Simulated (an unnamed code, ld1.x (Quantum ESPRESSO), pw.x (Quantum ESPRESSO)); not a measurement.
# Equation-of-state test of one TM potential (B (Z = 5))

boron, norm-conserving Troullier–Martins (Kleinman–Bylander form), made with ld1.x (Quantum ESPRESSO) 7.5 (PBEsol, scalar-relativistic). Core [He], reference 2s1.75 2p1.25. Waves: 2s (bound): rc 1.65 bohr; 2p (bound): rc 2.05 bohr; 3d channel at -0.05 Ry: rc 1.60 bohr. Local part: all-electron potential smoothed inside 1.20 bohr (lloc = -2). Core correction: a·sin(br)/r model core, default radius (core density twice the valence density).

Atomic tests: cutoffs needed: 21 Ry and 45 Ry (the cutoffs (Ry, on a coarse ladder) from which the occupation-weighted sum of valence levels, in a spherical-Bessel basis at the reference potential, stays within 10 and 1 mRy of its value at 400 Ry); ghost test: no extra level below or beside the all-electron valence levels (s, p, d, f tested) (spherical-Bessel basis up to 400 Ry, 20 bohr box); largest excitation error: +98 meV (all-electron minus pseudo) for 2s1 2p0, out of 7 test configurations.

Crystal test: fcc B in pw.x 7.5, no spin, 18³ k-points, Fermi–Dirac smearing 0.01 Ry, cutoffs 55/220 Ry. The reference is all-electron LAPW (unnamed code) with the same functional, mesh and smearing; V0 and B0 come from Birch–Murnaghan fits to the pressures at five volumes. Errors are pseudo minus all-electron; Δ is the rms difference of the E(V) curves that follow from these fits, minima aligned, over ±6 % about the mean V0. Mesh and smearing are coarse, so the numbers serve the comparison and aren't converged zero-temperature values; the lattice is a test structure that the element need not adopt.

All-electron: a0 = 2.856 Å (V0 = 5.83 Å³/atom), B0 = 278.7 GPa.

**Question.** How far does the potential miss the all-electron equation of state?

**Answer.** mean pressure error (GPa): -3.32; a0 (Å): 2.845; a0 error (%): -0.41; B0 error (%): -0.0; Δ (meV/atom): 4.3. The largest radius (2.05 bohr) exceeds half the bond length (1.91 bohr), so the spheres overlap, which is one possible source of error among others.

```json
{"V (Å³/atom)": "5.544", "P all-electron (GPa)": "15.12", "P pseudo (GPa)": "11.14"}
{"V (Å³/atom)": "5.690", "P all-electron (GPa)": "6.84", "P pseudo (GPa)": "3.20"}
{"V (Å³/atom)": "5.836", "P all-electron (GPa)": "-0.51", "P pseudo (GPa)": "-3.84"}
{"V (Å³/atom)": "5.982", "P all-electron (GPa)": "-7.04", "P pseudo (GPa)": "-10.00"}
{"V (Å³/atom)": "6.128", "P all-electron (GPa)": "-12.83", "P pseudo (GPa)": "-15.54"}
```

**Question.** At the middle volume, how do free energy and pressure move when the wave cutoff is lowered (ecutrho kept at four times it)?

**Answer.**

```tsv
cutoff (Ry)	shift of F (meV/atom)	shift of P (GPa)
25	+55.0	-3.66
33	+26.9	+0.59
44	+14.3	-0.51
```

The run at the middle volume (195 k-points, 5 iterations) took about 4.2 s on one core of a shared host (Neoverse-V1, 32 threads, 247 GiB, load 26).
